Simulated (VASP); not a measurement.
A run of VASP 6.6.1 is set up as follows.

The input POSCAR:

```
MgSe
1.0
    0.0000000000      2.7362693762      2.7362693762
    2.6982352319      0.0000000000      2.7362693762
    2.6982352319      2.7362693762      0.0000000000
Mg Se
1 1
Direct
    0.0000000000      0.0000000000      0.0000000000
    0.5000000000      0.5000000000      0.5000000000
```

Contents of INCAR.step1:

```
PREC = Accurate
ENCUT = 520
ISMEAR = 0
SIGMA = 0.01
LREAL = False
LASPH = True
NELM = 80
NBANDS = 11
GGA = PE
ALGO = Normal
EDIFF = 1E-4
LWAVE = True
LCHARG = False
```

INCAR.step2

```
PREC = Accurate
ENCUT = 520
EDIFF = 1E-6
ISMEAR = 0
SIGMA = 0.01
LREAL = False
LASPH = True
NELM = 80
ALGO = Normal
ISIF = 2
LWAVE = False
LCHARG = False
METAGGA = R2SCAN
LMIXTAU = True
NBANDS = 11
ISTART = 1
```

File KPOINTS:

```
regular mesh
0
Gamma
  8 8 8
```

Potentials or basis: VASP PAW PBE potentials, release 64 (Mg, Se).

Launch:

```bash
$ cat potpaw_PBE.64/Mg/POTCAR potpaw_PBE.64/Se/POTCAR > POTCAR
$ cp INCAR.step1 INCAR
$ mpirun -np 1 vasp_std > vasp.out
$ cp INCAR.step2 INCAR
$ mpirun -np 1 vasp_std > vasp.out
```

Predict the band gap on the k mesh.

2.39 eV, indirect (least direct gap 3.48 eV).

Predict the pressure.

0.6 GPa.

Stress tensor (GPa, compression positive):
```
1.49 0.00 0.00
0.00 0.16 0.00
0.00 0.00 0.16
```

Caveat: the PAW data sets were made with another functional, which shifts forces and pressure a little. A k mesh can miss the band edges.

Time and hardware: the r2SCAN single point behind this (2 atoms in its input) needed 2.6 min of wall time on one MPI rank of Intel Xeon Platinum 8375C (Ice Lake). The host was shared with other jobs, which can slow a run.
